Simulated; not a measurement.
Structure: ZnBrI as a Janus 1T monolayer, at its r2SCAN minimum. The sheet's in-plane cell has a = 3.930 Å, b = 3.930 Å (γ = 120.0°), and its outermost atoms lie 3.07 Å apart along the normal. Zn is surrounded by 3 Br at 2.68 Å and 3 I at 2.81 Å; Br is surrounded by 3 Zn at 2.68 Å; I is surrounded by 3 Zn at 2.81 Å.

```
CELL_PARAMETERS angstrom
3.93043 0.00000 0.00000
-1.96521 3.40385 0.00000
0.00000 0.00000 29.75312
ATOMIC_POSITIONS crystal
Zn 0.00000 0.00000 0.30501
Br 0.33333 0.66667 0.35290
I 0.66667 0.33333 0.24956
```
The sheet repeats along a and b alone.

5 runs of the program on this cell differ in the functional (and in the settings that go with it). Levels are in eV from each run's valence top; v1 is the last filled band, c1 the first empty one.

Run A, mean stress -2.0 N/m (compression positive):
```tsv
point	v5	v3	v1	c1	c2	c3
Γ	-1.36	-1.26	0.00	2.41	4.46	5.72
M	-3.87	-2.19	-0.59	2.03	5.09	6.19
K	-3.30	-2.81	-0.94	2.89	5.98	6.73
```

Run B, mean stress +0.1 N/m (compression positive):
```tsv
point	v5	v3	v1	c1	c2	c3
Γ	-1.49	-1.46	0.00	3.70	5.66	6.32
M	-4.18	-2.40	-0.67	3.22	6.24	7.24
K	-3.61	-3.02	-1.05	4.12	7.13	7.92
```

Run C, mean stress +0.1 N/m (compression positive):
```tsv
point	v5	v3	v1	c1	c2	c3
Γ	-1.52	-1.48	0.00	4.38	6.34	6.87
M	-4.24	-2.44	-0.68	3.91	6.94	7.95
K	-3.67	-3.07	-1.07	4.83	7.84	8.64
```

Run D, mean stress +0.7 N/m (compression positive):
```tsv
point	v5	v3	v1	c1	c2	c3
Γ	-1.36	-1.27	0.00	2.62	4.65	5.53
M	-3.84	-2.18	-0.59	2.19	5.25	6.30
K	-3.27	-2.79	-0.94	3.02	6.09	6.84
```

Run E, mean stress 0.0 N/m (compression positive):
```tsv
point	v5	v3	v1	c1	c2	c3
Γ	-1.40	-1.35	0.00	3.22	5.34	6.21
M	-3.92	-2.24	-0.61	2.64	5.87	6.87
K	-3.36	-2.85	-0.97	3.47	6.70	7.52
```

Task: Match the runs to LDA, PBE, r2SCAN, HSE06, PBE0.

Result: A is LDA, B is HSE06, C is PBE0, D is PBE, E is r2SCAN. In order of the gap: LDA 2.03, PBE 2.19, r2SCAN 2.64, HSE06 3.22, PBE0 3.91 eV.

Note: simulated data, non-magnetic, for a generated structure that need not be the stable one.

No spin-orbit coupling is included; it can move band edges with weight on the heavy atoms by tenths of an eV.

The stress of a hybrid is loosely converged in these runs.

The meshes of the hybrids are coarse, so their gaps aren't converged to the digits shown.

For some runs the program warns that the potential is rough where the density is thin, which bears on empty states near the vacuum.

Wall-clock times with 3 atoms in the input: LDA single point, 4.7 s; PBE band structure, 5.5 s; r2SCAN single point, 10 s; PBE relaxation, 22 s; r2SCAN relaxation, 25 s; PBE0 single point, 2.1 min; HSE06 single point, 2.2 min. They ran on 4 threads of Intel Xeon 6975P-C (Granite Rapids). Launch command: `dft run input.yaml --threads 4 --pin off --max-ram 5529MiB --backend cpu --events-out ev --progress --plain --runs-dir out`. The times give a sense of scale, and aren't a controlled comparison. The hosts were shared with other jobs. The program was a development build.
